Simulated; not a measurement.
Computed with DFT PBE, scalar-relativistic, plane waves, PAW. All cells share a 420 eV cutoff and Γ-centred k meshes spaced at most about 0.3 Å⁻¹ (about 0.25 or finer for metals, 2π included). No spin polarisation.

Temperature and zero-point effects are left out.

**Question.** Order these relaxed structures of GaSb2 by energy, lowest first, with the energy over the lowest of them.
A.

```cif
data_structure
_symmetry_space_group_name_H-M 'P4_2/mnm'
_symmetry_Int_Tables_number 136
_cell_length_a 6.5183
_cell_length_b 6.5183
_cell_length_c 4.1736
_cell_angle_alpha 90.000
_cell_angle_beta 90.000
_cell_angle_gamma 90.000
_cell_volume 177.33
loop_
_atom_site_label
_atom_site_type_symbol
_atom_site_symmetry_multiplicity
_atom_site_Wyckoff_symbol
_atom_site_fract_x
_atom_site_fract_y
_atom_site_fract_z
_atom_site_occupancy
Ga1 Ga 2 a 0.00000 0.00000 0.00000 1
Sb1 Sb 4 f 0.30287 0.30287 0.00000 1
```

B.

```cif
data_structure
_symmetry_space_group_name_H-M 'Amm2'
_symmetry_Int_Tables_number 38
_cell_length_a 8.2559
_cell_length_b 4.3541
_cell_length_c 4.4820
_cell_angle_alpha 90.000
_cell_angle_beta 90.000
_cell_angle_gamma 90.000
_cell_volume 161.11
loop_
_atom_site_label
_atom_site_type_symbol
_atom_site_symmetry_multiplicity
_atom_site_Wyckoff_symbol
_atom_site_fract_x
_atom_site_fract_y
_atom_site_fract_z
_atom_site_occupancy
Ga1 Ga 2 a 0.00000 0.50000 0.25400 1
Sb1 Sb 4 c 0.31356 0.50000 0.62489 1
```

C.

```cif
data_structure
_symmetry_space_group_name_H-M 'P6_3/mmc'
_symmetry_Int_Tables_number 194
_cell_length_a 4.0706
_cell_length_b 4.0706
_cell_length_c 11.2352
_cell_angle_alpha 90.000
_cell_angle_beta 90.000
_cell_angle_gamma 120.000
_cell_volume 161.22
loop_
_atom_site_label
_atom_site_type_symbol
_atom_site_symmetry_multiplicity
_atom_site_Wyckoff_symbol
_atom_site_fract_x
_atom_site_fract_y
_atom_site_fract_z
_atom_site_occupancy
Ga1 Ga 2 c 0.33333 0.66667 0.25000 1
Sb1 Sb 4 f 0.33333 0.66667 0.59183 1
```

D.

```cif
data_structure
_symmetry_space_group_name_H-M 'P6_3/mmc'
_symmetry_Int_Tables_number 194
_cell_length_a 3.4362
_cell_length_b 3.4362
_cell_length_c 23.9189
_cell_angle_alpha 90.000
_cell_angle_beta 90.000
_cell_angle_gamma 120.000
_cell_volume 244.59
loop_
_atom_site_label
_atom_site_type_symbol
_atom_site_symmetry_multiplicity
_atom_site_Wyckoff_symbol
_atom_site_fract_x
_atom_site_fract_y
_atom_site_fract_z
_atom_site_occupancy
Ga1 Ga 2 a 0.00000 0.00000 0.00000 1
Sb1 Sb 4 f 0.33333 0.66667 0.91173 1
```

**Answer.** B (0 meV/atom), C (20 meV/atom), D (100 meV/atom), A (261 meV/atom). Forms: B Amm2; C P6_3/mmc; D P6_3/mmc; A rutile type, P4_2/mnm. Counting Sb atoms around Ga (those within 1.25 times the shortest such distance or 1.15 times the sum of covalent radii; a plus sign parts nearer from farther groups): B has Ga 2+4+2; C has Ga 6; D has Ga 6; A has Ga 6. Origin: A, C and D, invented; B, invented, then shaken at random and relaxed again. The lowest form computed isn't among them: it has space group P-3m1 (No. 164), 26.3 Å³/atom and lies 62 meV/atom below the best shown. Even the lowest of the cells shown lies +0.11 eV/atom against the elements.

For metals, differences of a few meV/atom aren't resolved. Weakly bound directions are ill-defined at this level, which has no dispersion term (P6_3/mmc at 40.8 Å³/atom), and this can change margins and order among such cells. These runs have no spin–orbit coupling, which can matter for Sb. Cells relaxed within their symmetry can be saddle points. Some candidate types were left out of the draw beforehand, so a known form may be missing.
